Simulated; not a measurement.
## Hf3Ru: from a trial structure to a relaxed crystal

Theory: DFT PBE, scalar-relativistic, plane waves, PAW. Cutoff 420 eV, Γ-centred k mesh, Gaussian smearing, no spin polarisation in the final step.

The start puts Hf3Ru on the ReO3 structure type (Pm-3m, No. 221), with Ru in place of Re, Hf in place of O, at a guessed volume.

```yaml
crystal:
  lattice:
    - [4.49005, 0.00000, 0.00000]
    - [0.00000, 4.49005, 0.00000]
    - [0.00000, 0.00000, 4.49005]
  atoms:
    - { symbol: Hf, position: [0.50000, 0.00000, 0.00000] }
    - { symbol: Hf, position: [0.00000, 0.50000, 0.00000] }
    - { symbol: Hf, position: [0.00000, 0.00000, 0.50000] }
    - { symbol: Ru, position: [0.00000, 0.00000, 0.00000] }
```

Cell and atoms relax at zero pressure; the relaxation can't lower the symmetry of the start. After a coarse first stage the cell is made exact in the group found at 0.06 Å.

The zero of energy is the elements' standard structures at the same level; no fitted shifts are applied.

Task: What does it relax into?

Result: It keeps Pm-3m (No. 221). The result has the ReO3 structure. Conventional cell: a = 5.028 Å. Hf has 2 Ru at 2.51 Å; Ru has 6 Hf at 2.51 Å.

```
Hf Ru
1.0
     5.02844    0.00000    0.00000
     0.00000    5.02844    0.00000
     0.00000    0.00000    5.02844
Hf Ru
3 1
Cartesian
  2.5142 0.0000 0.0000
  0.0000 2.5142 0.0000
  0.0000 0.0000 2.5142
  0.0000 0.0000 0.0000
```

Task: What are its volume, energy, density and gap?

Result: The volume per atom is 31.79 Å³ and the density is 8.31 g/cm³. The energy over the elements is 0.86 eV/atom and the gap on the 10×10×10 mesh is 0 eV (a metal).

The final run used a 10×10×10 mesh on its 4-atom cell and 0.10 eV smearing. For metals, differences of a few meV/atom aren't resolved. Spin–orbit coupling is left out. A structure relaxed within its symmetry needn't be a true minimum.

Cost: 3 runs of about 2.2 core-minutes in all, on Arm Neoverse V2 (shared hosts).